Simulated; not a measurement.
## The perfect armchair graphene nanoribbon (N = 13, H edges)

What gap, if any, does the armchair graphene nanoribbon (N = 13, H edges) have, and how does it change under strain?

Program: an electronic-structure code. Level of theory: DFT PBE, plane waves, PAW; relaxation of a wire's period, in the first sound run; inputs show where later runs differ. Results are calculated unless marked as measured.

## (1) Set-up

The cell holds 30 atoms: 26 C and 4 H. Its edges and angles: a = 23.610 Å, b = 7.000 Å, c = 4.260 Å, α = 90.0°, β = 90.0°, γ = 90.0°. Vacuum lies along a and b. The structure's axis is c.

## (2) Relaxation of atoms and period

Band widths follow the bond lengths, so the wire is relaxed first. The atoms and the third cell vector are free; the box across stays fixed as vacuum. A Fermi-Dirac smearing is set since the result may be a metal. The pressure printed is a third of the stress's trace over the whole box, vacuum included; only the stress along the axis is relaxed.

Input file input.yaml:

```yaml
crystal:
  lattice:
    - [23.61, 0.0, 0.0]
    - [0.0, 7.0, 0.0]
    - [0.0, 0.0, 4.26]
  atoms:
    - { symbol: C, position: [0.187490351, 0.5, 0.0] }
    - { symbol: C, position: [0.291662826, 0.5, 0.0] }
    - { symbol: C, position: [0.395835302, 0.5, 0.0] }
    - { symbol: C, position: [0.500007777, 0.5, 0.0] }
    - { symbol: C, position: [0.604180253, 0.5, 0.0] }
    - { symbol: C, position: [0.708352728, 0.5, 0.0] }
    - { symbol: C, position: [0.812525204, 0.5, 0.0] }
    - { symbol: C, position: [0.187490351, 0.5, 0.333333333] }
    - { symbol: C, position: [0.291662826, 0.5, 0.333333333] }
    - { symbol: C, position: [0.395835302, 0.5, 0.333333333] }
    - { symbol: C, position: [0.500007777, 0.5, 0.333333333] }
    - { symbol: C, position: [0.604180253, 0.5, 0.333333333] }
    - { symbol: C, position: [0.708352728, 0.5, 0.333333333] }
    - { symbol: C, position: [0.812525204, 0.5, 0.333333333] }
    - { symbol: H, position: [0.14824227, 0.5, 0.458920188] }
    - { symbol: H, position: [0.851773284, 0.5, 0.458920188] }
    - { symbol: C, position: [0.239576589, 0.5, 0.5] }
    - { symbol: C, position: [0.343749064, 0.5, 0.5] }
    - { symbol: C, position: [0.44792154, 0.5, 0.5] }
    - { symbol: C, position: [0.552094015, 0.5, 0.5] }
    - { symbol: C, position: [0.656266491, 0.5, 0.5] }
    - { symbol: C, position: [0.760438966, 0.5, 0.5] }
    - { symbol: C, position: [0.239576589, 0.5, 0.833333333] }
    - { symbol: C, position: [0.343749064, 0.5, 0.833333333] }
    - { symbol: C, position: [0.44792154, 0.5, 0.833333333] }
    - { symbol: C, position: [0.552094015, 0.5, 0.833333333] }
    - { symbol: C, position: [0.656266491, 0.5, 0.833333333] }
    - { symbol: C, position: [0.760438966, 0.5, 0.833333333] }
    - { symbol: H, position: [0.14824227, 0.5, 0.874413146] }
    - { symbol: H, position: [0.851773284, 0.5, 0.874413146] }
kpoints:
  mp_grid: { grid: [1, 1, 19] }
scf:
  occupations: { method: fermi_dirac, width: 0.05 }
hamiltonian:
  xc: pbe
relax:
  cell: { fix: [a, b, alpha, beta, gamma] }
  max_steps: 45
  f_tol: 0.03
```

Launch:

```console
$ dft run input.yaml --threads 4 --pin off --max-ram 16384MiB --backend cpu --events-out ev --progress --plain --runs-dir out
```

Numbers of over 12 decimals in the logs are rounded to 6 here.

What it wrote:

```text
Engine: dft, aarch64-unknown-linux-gnu
Pseudopotentials: kind: paw
Pseudopotential: C, paw, valence charge 4, recommended cutoff 420 eV (normal), C.paw
Pseudopotential: H, paw, valence charge 1, recommended cutoff 420 eV (normal), H.paw
Functional definition: PBE
  parameter kappa = 0.804
  parameter beta = 0.066725
  exchange = pbe_x(kappa = kappa, mu = beta*pi^2/3)
  correlation = pbe_c(beta = beta)
Crystal: 30 atoms, lattice volume = 704.050 Å³
Basis set: ecut = 420 eV, 13767 PW (Γ), exchange–correlation on 320×96×60 points (8 copies of the dense FFT grid, shifted against one another)
Bands: 84, of which v1, the nominal top of the filled ones, is band 54 counted from 1 (53 counted from 0)
Symmetry: 8 space group operations
Space group: Pmmm (ITA 47), of the structure as read, at distance tolerance 8.9e-5 Å
k-points: 10 of 19
Non-local potential: C, projectors of the file, l = 0: 2, l = 1: 2, l = 2: 1
Non-local potential: H, projectors of the file, l = 0: 2, l = 1: 1
PAW form: soft (Blöchl's): semilocal exchange-correlation on the pseudo side does not see the compensation charge
PAW one-centre angular grid: C, 110 points (default); XC on 64 Gauss nodes
PAW one-centre angular grid: H, 110 points (default); XC on 64 Gauss nodes
Initial density: superposition of atomic densities (neutral atoms: chi_scale 0, normalization atom), corrected by the library's trained network
Initial wavefunctions: pseudopotential atomic-orbital guess
Functional: x = pbe(κ = 0.804, μ = 0.219515), c = pbe(β = 0.066725)
SCF iter   1: F=—  HF=-6587.505770 eV  |F-HF|=—  |Δ(HF+E_count)|=         —  Δρ=2.56e-3  dr2=1.47e-1  ethr=1.77e-3  ⟨swp⟩=9.8  Hψ=4848  notcnv=0  defer=158
preconditioner: auto → Resta (q_TF=auto, 1.996 Å⁻¹)  ε∞=2.0  [insulator: Δε(μ)=0.836 eV  Ē_g=14.446 eV  σ=0.050 eV  W_gap=1.00  n_scr=104 (ndim 8)  ℏωp=14.5 eV  f_vac=0.589  D(μ)=0.00/eV (n_scr^D=0)  ε∞_Penn≈2.0  vacuum switching on, ρ_ref=1.5e-2 e/Å³]
SCF iter   2: F=—  HF=-6587.487436 eV  |F-HF|=—  |Δ(HF+E_count)|=   1.83e-2  Δρ=2.03e-3  dr2=8.64e-2  ethr=1.36e-4  ⟨swp⟩=2.0  Hψ=1318  notcnv=0  defer=235
SCF iter   3: F=—  HF=-6587.476288 eV  |F-HF|=—  |Δ(HF+E_count)|=   1.11e-2  Δρ=1.04e-3  dr2=1.63e-2  ethr=8.00e-5  ⟨swp⟩=2.0  Hψ=917  notcnv=0  defer=235
SCF iter   4: F=—  HF=-6587.474635 eV  |F-HF|=—  |Δ(HF+E_count)|=   1.65e-3  Δρ=4.72e-4  dr2=2.47e-3  ethr=1.51e-5  ⟨swp⟩=2.1  Hψ=1117  notcnv=0  defer=235
SCF iter   5: F=—  HF=-6587.475477 eV  |F-HF|=—  |Δ(HF+E_count)|=   8.42e-4  Δρ=1.54e-4  dr2=1.27e-4  ethr=2.29e-6  ⟨swp⟩=2.2  Hψ=1033  notcnv=0  defer=235
SCF iter   6: F=—  HF=-6587.475742 eV  |F-HF|=—  |Δ(HF+E_count)|=   2.65e-4  Δρ=5.81e-5  dr2=1.98e-5  ethr=1.18e-7  ⟨swp⟩=2.0  Hψ=1114  notcnv=0  defer=235
SCF iter   7: F=—  HF=-6587.475938 eV  |F-HF|=—  |Δ(HF+E_count)|=   1.96e-4  Δρ=1.47e-5  dr2=1.85e-6  ethr=1.83e-8  ⟨swp⟩=2.4  Hψ=1271  notcnv=0  defer=233
SCF iter   8: F=-6587.475938 eV  HF=-6587.475937 eV  |F-HF|=4.62e-7  |Δ(HF+E_count)|=   2.97e-7  Δρ=4.50e-6  dr2=9.41e-8  ethr=9.26e-11  ⟨swp⟩=3.8  Hψ=2996  notcnv=0
SCF 1 converged in 8 iterations: F = -6587.475938 eV  dr2 = 9.41e-8
  greatest PAW one-centre occupation: 0.674 electrons in one spin orbital (limit 2), on the C atom at site 8 (counted from 0), in its partial waves of l = 0
relax step   1: F+E_penalty+E_count = -6587.47593775 eV  Δ(F+E_penalty+E_count) = +0.000e0 eV  max|allowed force component| = 2.398e0 eV/Å  Δτ_max = 0.0000 Å  P = +0.686 GPa  Ω = 704.050 Å³  fix = [a, b, alpha, beta, gamma]  reactions: a +0.813, b +0.114 GPa  (8 SCF iters, dr2 threshold 1.00e-7 eV, accepted)
Crystal: 30 atoms, lattice volume = 707.672 Å³
Basis set: ecut = 420 eV, 13875 PW (Γ), exchange–correlation on 320×96×60 points (8 copies of the dense FFT grid, shifted against one another)
Initial density: handed on by an earlier stage of this run
Initial wavefunctions: those handed on with the density
iter 1 solved again at ethr=7.46e-5 eV; its pass at ethr=3.10e-3 eV (dr2=8.06e-2 eV) is discarded
SCF iter   1: F=—  HF=-6587.695153 eV  |F-HF|=—  |Δ(HF+E_count)|=         —  Δρ=3.85e-3  dr2=8.29e-2  ethr=7.46e-5  ⟨swp⟩=7.2  Hψ=3650  notcnv=0  defer=2
preconditioner: auto → Resta (q_TF=auto, 1.994 Å⁻¹)  ε∞=2.1  [insulator: Δε(μ)=0.849 eV  Ē_g=14.101 eV  σ=0.050 eV  W_gap=1.00  n_scr=104 (ndim 8)  ℏωp=14.5 eV  f_vac=0.592  D(μ)=0.00/eV (n_scr^D=0)  ε∞_Penn≈2.1  vacuum switching on, ρ_ref=1.4e-2 e/Å³]
SCF iter   2: F=—  HF=-6587.677120 eV  |F-HF|=—  |Δ(HF+E_count)|=   1.80e-2  Δρ=1.63e-3  dr2=2.01e-2  ethr=7.46e-5  ⟨swp⟩=3.6  Hψ=1538  notcnv=0  defer=23
SCF iter   3: F=—  HF=-6587.676528 eV  |F-HF|=—  |Δ(HF+E_count)|=   5.92e-4  Δρ=8.85e-4  dr2=1.62e-2  ethr=1.87e-5  ⟨swp⟩=2.7  Hψ=1307  notcnv=0  defer=35
SCF iter   4: F=—  HF=-6587.674296 eV  |F-HF|=—  |Δ(HF+E_count)|=   2.23e-3  Δρ=3.38e-4  dr2=8.47e-4  ethr=1.50e-5  ⟨swp⟩=2.0  Hψ=931  notcnv=0  defer=37
SCF iter   5: F=—  HF=-6587.674483 eV  |F-HF|=—  |Δ(HF+E_count)|=   1.87e-4  Δρ=1.20e-4  dr2=6.47e-5  ethr=7.84e-7  ⟨swp⟩=2.0  Hψ=1089  notcnv=0  defer=42
SCF iter   6: F=—  HF=-6587.674496 eV  |F-HF|=—  |Δ(HF+E_count)|=   1.36e-5  Δρ=3.58e-5  dr2=8.84e-6  ethr=5.99e-8  ⟨swp⟩=2.0  Hψ=958  notcnv=0  defer=42
SCF iter   7: F=-6587.674498 eV  HF=-6587.674498 eV  |F-HF|=4.01e-8  |Δ(HF+E_count)|=   1.48e-6  Δρ=1.08e-5  dr2=8.26e-7  ethr=2.78e-9  ⟨swp⟩=4.9  Hψ=2569  notcnv=0
SCF 2 converged in 7 iterations: F = -6587.674498 eV  dr2 = 8.26e-7
  greatest PAW one-centre occupation: 0.676 electrons in one spin orbital (limit 2), on the C atom at site 13 (counted from 0), in its partial waves of l = 0
relax step   2: F+E_penalty+E_count = -6587.67449776 eV  Δ(F+E_penalty+E_count) = -1.986e-1 eV  max|allowed force component| = 7.375e-1 eV/Å  Δτ_max = 0.0443 Å  P = +0.216 GPa  Ω = 707.672 Å³  energy of the carried Pulay correction = -4.259e-3 eV  fix = [a, b, alpha, beta, gamma]  reactions: a +0.402, b +0.107 GPa  (7 SCF iters, dr2 threshold 3.00e-6 eV, accepted)
Crystal: 30 atoms, lattice volume = 708.359 Å³
Basis set: ecut = 420 eV, 13883 PW (Γ), exchange–correlation on 320×96×60 points (8 copies of the dense FFT grid, shifted against one another)
iter 1 solved again at ethr=1.29e-5 eV; its pass at ethr=3.10e-3 eV (dr2=1.40e-2 eV) is discarded
SCF iter   1: F=—  HF=-6587.695293 eV  |F-HF|=—  |Δ(HF+E_count)|=         —  Δρ=1.72e-3  dr2=1.42e-2  ethr=1.29e-5  ⟨swp⟩=2.9  Hψ=3256  notcnv=0
[...]
relax step   4: F+E_penalty+E_count = -6587.69194256 eV  Δ(F+E_penalty+E_count) = -1.132e-4 eV  max|allowed force component| = 1.041e-2 eV/Å  Δτ_max = 0.0021 Å  P = +0.032 GPa  Ω = 708.480 Å³  energy of the carried Pulay correction = -5.206e-3 eV  fix = [a, b, alpha, beta, gamma]  reactions: a -0.004, b +0.105 GPa  (5 SCF iters, dr2 threshold 2.27e-7 eV, accepted)
Initial wavefunctions: pseudopotential atomic-orbital guess (no wavefunctions were taken with the density)
iter 1 solved again at ethr=4.48e-7 eV; its pass at ethr=3.10e-3 eV (dr2=4.84e-4 eV) is discarded
SCF iter   1: F=—  HF=-6587.696288 eV  |F-HF|=—  |Δ(HF+E_count)|=         —  Δρ=3.59e-5  dr2=8.56e-7  ethr=4.48e-7  ⟨swp⟩=15.0  Hψ=10889  notcnv=0  defer=12
preconditioner: auto → Resta (q_TF=auto, 1.994 Å⁻¹)  ε∞=2.1  [insulator: Δε(μ)=0.869 eV  Ē_g=14.113 eV  σ=0.050 eV  W_gap=1.00  n_scr=104 (ndim 8)  ℏωp=14.5 eV  f_vac=0.591  D(μ)=0.00/eV (n_scr^D=0)  ε∞_Penn≈2.1  vacuum switching on, ρ_ref=1.4e-2 e/Å³]
SCF iter   2: F=—  HF=-6587.696890 eV  |F-HF|=—  |Δ(HF+E_count)|=   6.02e-4  Δρ=1.82e-5  dr2=2.47e-7  ethr=7.92e-10  ⟨swp⟩=3.0  Hψ=1688  notcnv=0  defer=10
SCF iter   3: F=—  HF=-6587.697066 eV  |F-HF|=—  |Δ(HF+E_count)|=   1.76e-4  Δρ=4.76e-6  dr2=4.48e-7  ethr=2.28e-10  ⟨swp⟩=2.2  Hψ=1271  notcnv=0  defer=10
SCF iter   4: F=—  HF=-6587.697080 eV  |F-HF|=—  |Δ(HF+E_count)|=   1.47e-5  Δρ=1.06e-6  dr2=1.09e-8  ethr=2.28e-10  ⟨swp⟩=2.0  Hψ=953  notcnv=0  defer=10
SCF iter   5: F=—  HF=-6587.697081 eV  |F-HF|=—  |Δ(HF+E_count)|=   4.59e-7  Δρ=4.04e-7  dr2=9.10e-10  ethr=1.01e-11  ⟨swp⟩=2.0  Hψ=1039  notcnv=0  defer=10
SCF iter   6: F=-6587.697081 eV  HF=-6587.697081 eV  |F-HF|=8.18e-9  |Δ(HF+E_count)|=   7.27e-9  Δρ=1.47e-7  dr2=2.52e-10  ethr=1.00e-12  ⟨swp⟩=5.0  Hψ=2751  notcnv=0
SCF 5 converged in 6 iterations: F = -6587.697081 eV  dr2 = 2.52e-10
relax step   5: F+E_penalty+E_count = -6587.69708069 eV  Δ(F+E_penalty+E_count) = -5.138e-3 eV  max|allowed force component| = 1.083e-2 eV/Å  Δτ_max = 0.0000 Å  P = +0.042 GPa  Ω = 708.480 Å³  fix = [a, b, alpha, beta, gamma]  reactions: a -0.007, b +0.129 GPa  stress off target by 3.17e-3 GPa on what of the cell is left free  SCF on the basis re-selected at this cell (its energy is not comparable with the rows above)  (6 SCF iters)
basis re-selected at this cell: Δ(F+E_penalty+E_count) = -5.138e-3 eV, ΔP = +0.010 GPa vs the last step (what re-selecting the basis moved, of the pressure what is left beyond the Pulay correction that the steps carried, after the strain that the cell walked since its last selection, with what the two solves' SCF thresholds leave and, on support functions, any second-order correction that the steps lacked; it is no m [...]
SCF converged after 6 iterations
Free energy (F): -6587.697081 eV
Harris-Foulkes:  -6587.697081 eV  (|F-HF|=8.18e-9)
Internal energy: -6587.697059 eV  (E = F + TS)
E sigma→0 (E₀):  -6587.697070 eV
Entropy (-TS):   -0.000022 eV (-0.001 meV/atom)
Fermi energy:    -0.282306 eV
--- Per-component energies (eV) ---
  E_band       = -1000.949211
  E_kinetic    = 2413.553962
  E_local      = -23815.168689  (includes V_loc(G=0)·N_el)
  E_nonlocal   = 716.669505
  E_hartree    = 10725.912698
  E_xc         = -1281.854668
  E_vxc        = -1588.362887  (∫ρ·V_xc dr)
  E_paw        = -2585.030519  (= ΣΔE_a)
  E_vpaw       = -179.462353  (= ΣTr[D̂ρ^β])
  E_aug_tail   = -0.005408  (compensation charges beyond the density's cutoff)
  E_ewald      = 7238.226061
  E_smearing   = -0.000022  (= −TS)
  E_closure    = -0.000000  (closes the sum)
  Σ components = -6587.697081   (vs F -6587.697081, Δ=0.00e0)
--- Forces (eV/Å), atoms counted from 1 ---
  atom   1  C     -0.00498242    -0.00000000     0.00973016
  atom   2  C     -0.00545511     0.00000000    -0.00392469
  atom   3  C      0.00322765     0.00000000    -0.00812375
  atom   4  C     -0.00000000    -0.00000000     0.00336057
  atom   5  C     -0.00322765     0.00000000    -0.00812375
  atom   6  C      0.00545511     0.00000000    -0.00392469
  atom   7  C      0.00498242    -0.00000000     0.00973016
  atom   8  C     -0.00498242     0.00000000    -0.00973016
  atom   9  C     -0.00545511    -0.00000000     0.00392469
  atom  10  C      0.00322765    -0.00000000     0.00812375
  atom  11  C      0.00000000     0.00000000    -0.00336057
  atom  12  C     -0.00322765    -0.00000000     0.00812375
  atom  13  C      0.00545511    -0.00000000     0.00392469
  atom  14  C      0.00498242     0.00000000    -0.00973016
  atom  15  H      0.00461536    -0.00000000     0.00256393
  atom  16  H     -0.00461536    -0.00000000     0.00256393
  atom  17  C      0.00337041     0.00000000    -0.01082874
  atom  18  C      0.00292396    -0.00000000     0.00276215
  atom  19  C     -0.00537984     0.00000000    -0.00644362
  atom  20  C      0.00537984     0.00000000    -0.00644362
  atom  21  C     -0.00292396    -0.00000000     0.00276215
  atom  22  C     -0.00337041     0.00000000    -0.01082874
  atom  23  C      0.00337041    -0.00000000     0.01082874
  atom  24  C      0.00292396     0.00000000    -0.00276215
  atom  25  C     -0.00537984    -0.00000000     0.00644362
  atom  26  C      0.00537984    -0.00000000     0.00644362
  atom  27  C     -0.00292396     0.00000000    -0.00276215
  atom  28  C     -0.00337041    -0.00000000     0.01082874
  atom  29  H      0.00461536     0.00000000    -0.00256393
  atom  30  H     -0.00461536     0.00000000    -0.00256393
  max |Σ_I F_I| component: 1.73e-18 eV/Å
--- Stress (GPa, compression-positive) ---
       -0.007248      -0.000000      -0.000000
       -0.000000       0.128750       0.000000
       -0.000000       0.000000       0.003174
  P = ⅓ Tr σ = 0.0416 GPa (0.416 kbar)
--- Relaxed structure (4 steps of the walk, 4 accepted, 1 SCFs on fresh bases) ---
  F+E_penalty+E_count = -6587.69708069 eV   max|allowed force component| = 1.083e-2 eV/Å   (the final SCF, on the basis selected at the relaxed cell)
  cell:  # Å, volume = 708.4799 Å³
    - [23.61, 0, 0]
    - [0, 7.0, 0]
    - [0, 0, 4.286803]
  atoms:
    - { symbol: C, position: [0.187853, 0.5, 0.00690022] }
    - { symbol: C, position: [0.291014, 0.5, -0.00015641] }
    - { symbol: C, position: [0.395628, 0.5, -0.000186541] }
    - { symbol: C, position: [0.5, 0.5, 0.000525214] }
    - { symbol: C, position: [0.604372, 0.5, -0.000186541] }
    - { symbol: C, position: [0.708986, 0.5, -0.00015641] }
    - { symbol: C, position: [0.812147, 0.5, 0.00690022] }
    - { symbol: C, position: [0.187853, 0.5, 0.326433] }
    - { symbol: C, position: [0.291014, 0.5, 0.333490] }
    - { symbol: C, position: [0.395628, 0.5, 0.333520] }
    - { symbol: C, position: [0.5, 0.5, 0.332808] }
    - { symbol: C, position: [0.604372, 0.5, 0.333520] }
    - { symbol: C, position: [0.708986, 0.5, 0.333490] }
    - { symbol: C, position: [0.812147, 0.5, 0.326433] }
    - { symbol: H, position: [0.147279, 0.5, 0.446485] }
    - { symbol: H, position: [0.852721, 0.5, 0.446485] }
    - { symbol: C, position: [0.238905, 0.5, 0.498983] }
    - { symbol: C, position: [0.343442, 0.5, 0.500775] }
    - { symbol: C, position: [0.447739, 0.5, 0.499985] }
    - { symbol: C, position: [0.552261, 0.5, 0.499985] }
    - { symbol: C, position: [0.656558, 0.5, 0.500775] }
    - { symbol: C, position: [0.761095, 0.5, 0.498983] }
    - { symbol: C, position: [0.238905, 0.5, 0.834350] }
    - { symbol: C, position: [0.343442, 0.5, 0.832559] }
    - { symbol: C, position: [0.447739, 0.5, 0.833348] }
    - { symbol: C, position: [0.552261, 0.5, 0.833348] }
    - { symbol: C, position: [0.656558, 0.5, 0.832559] }
    - { symbol: C, position: [0.761095, 0.5, 0.834350] }
    - { symbol: H, position: [0.147279, 0.5, 0.886849] }
    - { symbol: H, position: [0.852721, 0.5, 0.886849] }
```

It took 54 s on 4 threads of Arm Neoverse V1, shared host; peak memory 1.8 GiB.

Step by step:

```csv
step,energy less that of the first step (eV),largest force component (eV/Å),pressure (GPa),volume (Å³)
1,0.0000,2.3977,0.69,704.05
2,-0.1986,0.7375,0.22,707.67
3,-0.2159,0.0602,0.07,708.36
4,-0.2160,0.0104,0.03,708.48
5*,-0.2211,0.0108,0.04,708.48
```

Relaxation steps marked * repeat the geometry before them on a plane-wave basis chosen anew for their cell, so energy and pressure can jump there.

The run keeps the 8 symmetry operations that it works with, so distortions that break them were not tested.

```csv
cell as run,before,after,change
c (Å),4.260,4.287,+0.6 %
```

The atoms that moved most (Å, along periodic axes as changes of fractional coordinates times the final cell, across vacuum about the mean position):

```
atom      dx     dy      dz  length
 H16   0.023  0.000  -0.053   0.058
 H30   0.023  0.000   0.053   0.058
 H15  -0.023  0.000  -0.053   0.058
 H29  -0.023  0.000   0.053   0.058
  C7  -0.009  0.000   0.030   0.031
 C14  -0.009  0.000  -0.030   0.031
  C1   0.009  0.000   0.030   0.031
  C8   0.009  0.000  -0.030   0.031
```

This step gave:

```
cell length along the wire : 4.287 Å
```

The cell's length comes to 4.287 Å with spin left out.

(Continued in part 2 of 3.)

[Logs are printed without paths, hosts, clocks, repeated set-up lines and the standing remarks that a program may print on its own settings, such as how far it seeks lower states.]

[Hosts, paths, dates, database ids (printed as entryN), source tags and the programs' standing remarks are cut or masked in the printed files.]
